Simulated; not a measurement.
# Li3Ag: from a trial structure to a relaxed crystal

All numbers below come from an electronic-structure code, DFT r2SCAN, scalar-relativistic, plane waves, PAW. Cutoff 500 eV, Γ-centred k mesh, Gaussian smearing, no spin polarisation in the final step.

Li3Ag was placed on the A15 structure type (Pm-3n, No. 223), with Ag in place of Si, Li in place of Cr, at a guessed volume.

```yaml
crystal:
  lattice:
    - [5.11486, 0.00000, 0.00000]
    - [0.00000, 5.11486, 0.00000]
    - [0.00000, 0.00000, 5.11486]
  atoms:
    - { symbol: Li, position: [0.00000, 0.50000, 0.25000] }
    - { symbol: Li, position: [0.00000, 0.50000, 0.75000] }
    - { symbol: Li, position: [0.25000, 0.00000, 0.50000] }
    - { symbol: Li, position: [0.75000, 0.00000, 0.50000] }
    - { symbol: Li, position: [0.50000, 0.75000, 0.00000] }
    - { symbol: Li, position: [0.50000, 0.25000, 0.00000] }
    - { symbol: Ag, position: [0.00000, 0.00000, 0.00000] }
    - { symbol: Ag, position: [0.50000, 0.50000, 0.50000] }
```

Cell and atoms relax at zero pressure; the relaxation can't lower the symmetry of the start.

Energies over the elements count from the elements' standard structures at the same level, with no empirical corrections.

(1) Describe the relaxed structure.

(2) What are its volume, energy, density and gap?

## Answers

(1) It keeps Pm-3n (No. 223). The result has the A15 structure. Conventional cell: a = 5.132 Å. Li is coordinated by 2 Li at 2.57 Å, 4 Ag at 2.87 Å and 8 Li at 3.14 Å; Ag has 12 Li at 2.87 Å.

```xyz
8
Lattice="5.1315 0.0000 0.0000 0.0000 5.1315 0.0000 0.0000 0.0000 5.1315" Properties=species:S:1:pos:R:3 pbc="T T T"
Li    0.0000    2.5658    1.2829
Li    0.0000    2.5658    3.8486
Li    1.2829    0.0000    2.5658
Li    3.8486    0.0000    2.5658
Li    2.5658    3.8486    0.0000
Li    2.5658    1.2829    0.0000
Ag    0.0000    0.0000    0.0000
Ag    2.5658    2.5658    2.5658
```

(2) The volume per atom is 16.89 Å³, the density is 3.16 g/cm³ and the energy over the elements is -0.09 eV/atom. The gap on the 8×8×8 mesh is 0 eV (a metal).

The final run used a 8×8×8 mesh on its 8-atom cell and 0.10 eV smearing. For metals, differences of a few meV/atom aren't resolved. A structure relaxed within its symmetry needn't be a true minimum. The steps took roughly 80 core-seconds in all.

Cost: 2 runs of about 1.4 core-minutes in all, on Arm Neoverse V1 (shared hosts).